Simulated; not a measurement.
input.yaml

```yaml
crystal:
  lattice:
    - [3.7499164597, 0.0, 0.0]
    - [-1.8749582299, 3.2475229162, 0.0]
    - [0.0, 0.0, 2.3115592666]
  atoms:
    - { symbol: Co, position: [0.0, 0.0, 0.0], spin: 1.577 }
    - { symbol: Co, position: [0.3333333333, 0.6666666667, 0.5], spin: 1.603 }
    - { symbol: Co, position: [0.6666666667, 0.3333333333, 0.5], spin: 1.603 }
hamiltonian:
  xc: lda
  pseudopotentials:
    kind: paw
    paw:
      Co: "pseudopotentials/Co.paw"
basis:
  ecutwfc: 420
  fft_grid_basis: typed
kpoints:
  mp_grid: { grid: [11, 11, 15], shift: [0, 0, 0] }
magnetization:
  spin_polarized: true
scf:
  occupations: { method: fermi_dirac, width: 0.05 }
  lower_state_search: "off"
output:
  stress: true
```

Terminal output

```
Warning: the record states the generating functional pbe (its physics header spells it `PBE`), which answers neither for hamiltonian.xc's functional nor for the lda family's — results may be inconsistent (PPs are generated against a specific XC)
Engine: dft, x86_64-unknown-linux-gnu
Pseudopotentials: kind: paw
Pseudopotential: Co, paw, valence charge 17, recommended cutoff 420 eV (normal) 
Functional definition: SPW92
  exchange = slater_x
  correlation = pw_c
Crystal: 3 atoms, lattice volume = 28.150 Å³
Basis set: ecut = 420 eV, 547 PW (Γ)
Bands: 34, of which v1, the nominal top of the filled ones, is band 26 counted from 1 (25 counted from 0)
Symmetry: 24 space group operations
Space group: P6/mmm (ITA 191), of the structure as read, at distance tolerance 3.0e-5 Å
Magnetic group: BNS 191.233 (UNI 1463), of the structure as read, at distance tolerance 3.0e-5 Å
k-points: 128 of 1815
Non-local potential: Co, projectors of the file, l = 0: 3, l = 1: 2, l = 2: 3, l = 3: 1
PAW form: soft (Blöchl's): semilocal exchange-correlation on the pseudo side does not see the compensation charge
PAW frozen core: Co, regenerated for the run's functional, and the local potential with it (the file was generated under x = pbe(κ = 0.804, μ = 0.2195149727645171), c = pbe(β = 0.06672455060314922))
PAW one-centre angular grid: Co, 590 points (default); XC on 64 Gauss nodes
Initial density: superposition of atomic densities (chi_scale 0.1, normalization cell)
Starting moments: Σ|m| = 4.783 μB on 3 of 3 sites
Initial wavefunctions: pseudopotential atomic-orbital guess
Functional: x = slater, c = lda
iter 1 solved again at ethr=2.28e-3 eV; its pass at ethr=3.10e-3 eV (dr2=1.17e0 eV) is discarded
SCF iter   1: F=—  HF=-15187.910476 eV  |F-HF|=—  |Δ(HF+E_count)|=         —  Δρ=6.73e-2 (↑3.01e-2 ↓6.73e-2)  dr2=1.17e0  dr2_m=2.05e-1  M=4.241 μB ∫|m|=4.299 μB  β_m=0.30  ethr=2.28e-3  ⟨swp⟩=1.1  Hψ=40692  notcnv=0
SCF iter   2: F=—  HF=-15187.791369 eV  |F-HF|=—  |Δ(HF+E_count)|=   1.19e-1  Δρ=4.01e-2 (↑2.02e-2 ↓4.01e-2)  dr2=4.05e-1  dr2_m=1.25e-1  M=4.262 μB ∫|m|=4.347 μB  β_m=0.30  ethr=2.28e-3  ⟨swp⟩=2.1  Hψ=12194  notcnv=0
SCF iter   3: F=—  HF=-15188.067232 eV  |F-HF|=—  |Δ(HF+E_count)|=   2.76e-1  Δρ=1.19e-1 (↑5.68e-2 ↓1.19e-1)  dr2=7.31e0  dr2_m=3.22e-1  M=4.214 μB ∫|m|=4.328 μB  β_m=0.30  ethr=7.94e-4  ⟨swp⟩=2.9  Hψ=16951  notcnv=0  defer=262
SCF iter   4: F=—  HF=-15187.787742 eV  |F-HF|=—  |Δ(HF+E_count)|=   2.79e-1  Δρ=1.62e-2 (↑1.41e-2 ↓1.62e-2)  dr2=1.10e-2  dr2_m=5.52e-2  M=4.261 μB ∫|m|=4.391 μB  β_m=0.30  ethr=7.94e-4  ⟨swp⟩=2.6  Hψ=12963  notcnv=0  defer=345
SCF iter   5: F=—  HF=-15187.802973 eV  |F-HF|=—  |Δ(HF+E_count)|=   1.52e-2  Δρ=1.33e-2 (↑1.33e-2 ↓1.20e-2)  dr2=1.87e-2  dr2_m=3.52e-2  M=4.262 μB ∫|m|=4.406 μB  β_m=0.30  ethr=2.15e-5  ⟨swp⟩=2.1  Hψ=18672  notcnv=0  defer=341
SCF iter   6: F=—  HF=-15187.812346 eV  |F-HF|=—  |Δ(HF+E_count)|=   9.37e-3  Δρ=1.02e-2 (↑1.02e-2 ↓8.69e-3)  dr2=5.80e-3  dr2_m=2.13e-2  M=4.268 μB ∫|m|=4.426 μB  β_m=0.30  ethr=2.15e-5  ⟨swp⟩=1.6  Hψ=8978  notcnv=0  defer=341
SCF iter   7: F=—  HF=-15187.817928 eV  |F-HF|=—  |Δ(HF+E_count)|=   5.58e-3  Δρ=7.64e-3 (↑7.64e-3 ↓6.77e-3)  dr2=1.23e-3  dr2_m=1.31e-2  M=4.274 μB ∫|m|=4.441 μB  β_m=0.30  ethr=1.14e-5  ⟨swp⟩=1.6  Hψ=9327  notcnv=0  defer=341
SCF iter   8: F=—  HF=-15187.820319 eV  |F-HF|=—  |Δ(HF+E_count)|=   2.39e-3  Δρ=5.74e-3 (↑5.54e-3 ↓5.74e-3)  dr2=6.76e-5  dr2_m=8.20e-3  M=4.279 μB ∫|m|=4.453 μB  β_m=1.00  ethr=2.42e-6  ⟨swp⟩=2.6  Hψ=14076  notcnv=0  defer=341
SCF iter   9: F=—  HF=-15187.820260 eV  |F-HF|=—  |Δ(HF+E_count)|=   5.81e-5  Δρ=1.36e-3 (↑1.08e-3 ↓1.36e-3)  dr2=9.36e-6  dr2_m=3.83e-4  M=4.281 μB ∫|m|=4.472 μB  β_m=1.00  ethr=1.33e-7  ⟨swp⟩=2.9  Hψ=15817  notcnv=0  defer=341
SCF iter  10: F=—  HF=-15187.821250 eV  |F-HF|=—  |Δ(HF+E_count)|=   9.90e-4  Δρ=6.20e-4 (↑5.36e-4 ↓6.20e-4)  dr2=1.99e-5  dr2_m=7.93e-5  M=4.286 μB ∫|m|=4.482 μB  β_m=0.30  ethr=1.84e-8  ⟨swp⟩=2.1  Hψ=15092  notcnv=0  defer=341
Mixer restart at iter 10: flushing history
spin-set hold released at iteration 10 (site moments contracting): the magnetisation degrees of freedom join the quasi-Newton model from the next iteration; the mixer history was flushed
SCF iter  11: F=—  HF=-15187.822263 eV  |F-HF|=—  |Δ(HF+E_count)|=   1.01e-3  Δρ=1.37e-3 (↑6.87e-4 ↓1.37e-3)  dr2=3.83e-4  dr2_m=1.98e-4  M=4.291 μB ∫|m|=4.488 μB  β_m=0.65  ethr=1.84e-8  ⟨swp⟩=2.0  Hψ=15005  notcnv=0  defer=341
SCF iter  12: F=—  HF=-15187.825401 eV  |F-HF|=—  |Δ(HF+E_count)|=   3.14e-3  Δρ=1.01e-2 (↑4.59e-3 ↓1.01e-2)  dr2=4.98e-2  dr2_m=2.36e-3  M=4.303 μB ∫|m|=4.502 μB  β_m=0.22  ethr=1.84e-8  ⟨swp⟩=3.0  Hψ=20862  notcnv=0  defer=341  recentre
SCF iter  13: F=—  HF=-15187.823205 eV  |F-HF|=—  |Δ(HF+E_count)|=   2.20e-3  Δρ=1.32e-3 (↑7.43e-4 ↓1.32e-3)  dr2=2.60e-4  dr2_m=2.27e-4  M=4.301 μB ∫|m|=4.501 μB  β_m=0.49  ethr=1.84e-8  ⟨swp⟩=3.0  Hψ=19407  notcnv=0  defer=341
SCF iter  14: F=—  HF=-15187.823409 eV  |F-HF|=—  |Δ(HF+E_count)|=   2.05e-4  Δρ=3.51e-4 (↑3.51e-4 ↓2.21e-4)  dr2=4.00e-5  dr2_m=4.31e-6  M=4.317 μB ∫|m|=4.520 μB  β_m=0.38  ethr=1.84e-8  ⟨swp⟩=2.4  Hψ=15609  notcnv=0  defer=341
SCF iter  15: F=—  HF=-15187.823403 eV  |F-HF|=—  |Δ(HF+E_count)|=   6.28e-6  Δρ=1.78e-4 (↑1.26e-4 ↓1.78e-4)  dr2=1.15e-5  dr2_m=1.31e-6  M=4.317 μB ∫|m|=4.520 μB  β_m=0.32  ethr=1.84e-8  ⟨swp⟩=2.0  Hψ=15061  notcnv=0  defer=341
SCF iter  16: F=—  HF=-15187.823401 eV  |F-HF|=—  |Δ(HF+E_count)|=   2.09e-6  Δρ=8.78e-5 (↑2.84e-5 ↓8.78e-5)  dr2=9.93e-7  dr2_m=7.98e-7  M=4.317 μB ∫|m|=4.520 μB  β_m=0.66  ethr=1.84e-8  ⟨swp⟩=2.0  Hψ=11412  notcnv=0  defer=341
SCF iter  17: F=—  HF=-15187.823401 eV  |F-HF|=—  |Δ(HF+E_count)|=   2.11e-7  Δρ=6.99e-5 (↑1.87e-5 ↓6.99e-5)  dr2=1.79e-6  dr2_m=1.84e-7  M=4.317 μB ∫|m|=4.520 μB  β_m=0.76  ethr=1.95e-9  ⟨swp⟩=1.0  Hψ=8368  notcnv=0  defer=341
iter 18 met the thresholds in force, and the SCF goes on: an eigenvalue changes by 1.07 meV, over its tolerance of 0.50 meV (output.eigenvalues, Limitations)
SCF iter  18: F=-15187.823401 eV  HF=-15187.823401 eV  |F-HF|=4.14e-8  |Δ(HF+E_count)|=   7.48e-8  Δρ=1.31e-5 (↑1.83e-6 ↓1.31e-5)  dr2=4.83e-8  dr2_m=1.11e-8  M=4.317 μB ∫|m|=4.520 μB  β_m=0.85  ethr=1.96e-10  ⟨swp⟩=2.9  Hψ=27452  notcnv=0
SCF iter  19: F=-15187.823401 eV  HF=-15187.823401 eV  |F-HF|=6.21e-9  |Δ(HF+E_count)|=   1.10e-9  Δρ=3.59e-6 (↑2.36e-6 ↓3.59e-6)  dr2=6.39e-9  dr2_m=1.98e-10  M=4.317 μB ∫|m|=4.520 μB  ethr=9.47e-11  ⟨swp⟩=2.0  Hψ=22662  notcnv=0
SCF 1 converged in 19 iterations: F = -15187.823401 eV  dr2 = 6.39e-9
SCF converged after 19 iterations
an eigenvalue changed by more than its tolerance at an iteration that met the thresholds in force, so the SCF went on 1 time: the last check found none over its tolerance
Magnetization: 4.3168 μB (27.6584 up, 23.3416 down)
Absolute magnetization: 4.5214 μB (∫|ρ↑−ρ↓|, with the PAW one-centre terms)
Spin contamination: 0.0349 ħ² per cell (⟨S²⟩ above its minimum at these occupations)
Per-site moments (μB) at R_I (Å): [(1.5074174868203232, 0.9535181974725001), (1.4372441536399285, 0.8930688019508208), (1.4372441536399287, 0.8930688019508208)]
Free energy (F): -15187.823401 eV
Harris-Foulkes:  -15187.823401 eV  (|F-HF|=6.21e-9)
Internal energy: -15187.802287 eV  (E = F + TS)
E sigma→0 (E₀):  -15187.812844 eV
Entropy (-TS):   -0.021114 eV (-7.038 meV/atom)
Fermi energy:    21.870762 eV
--- Per-component energies (eV) ---
  E_band       = -574.794282
  E_kinetic    = 1377.436636
  E_local      = -7912.987233  (includes V_loc(G=0)·N_el)
  E_nonlocal   = 1381.137318
  E_hartree    = 3337.671631
  E_xc         = -478.186160
  E_vxc        = -620.872496  (∫ρ·V_xc dr)
  E_paw        = -4361.233076  (= ΣΔE_a)
  E_vpaw       = -1474.852784  (= ΣTr[D̂ρ^β])
  E_aug_tail   = 0.000075  (compensation charges beyond the density's cutoff)
  E_ewald      = -8532.896230
  E_core_change = 1.254752  (= ΣΔE_core)
  E_smearing   = -0.021114  (= −TS)
  E_closure    = -0.000000  (closes the sum)
  Σ components = -15187.823401   (vs F -15187.823401, Δ=0.00e0)
--- Stress (GPa, compression-positive) ---
       26.667363       0.000000       0.000000
        0.000000      26.667363       0.000000
        0.000000       0.000000      22.530329
  P = ⅓ Tr σ = 25.2884 GPa (252.884 kbar)
```

Run time: the run behind this (3 atoms in its input) took 15 s of wall time on 2 threads (processor not recorded). The program was a development build.
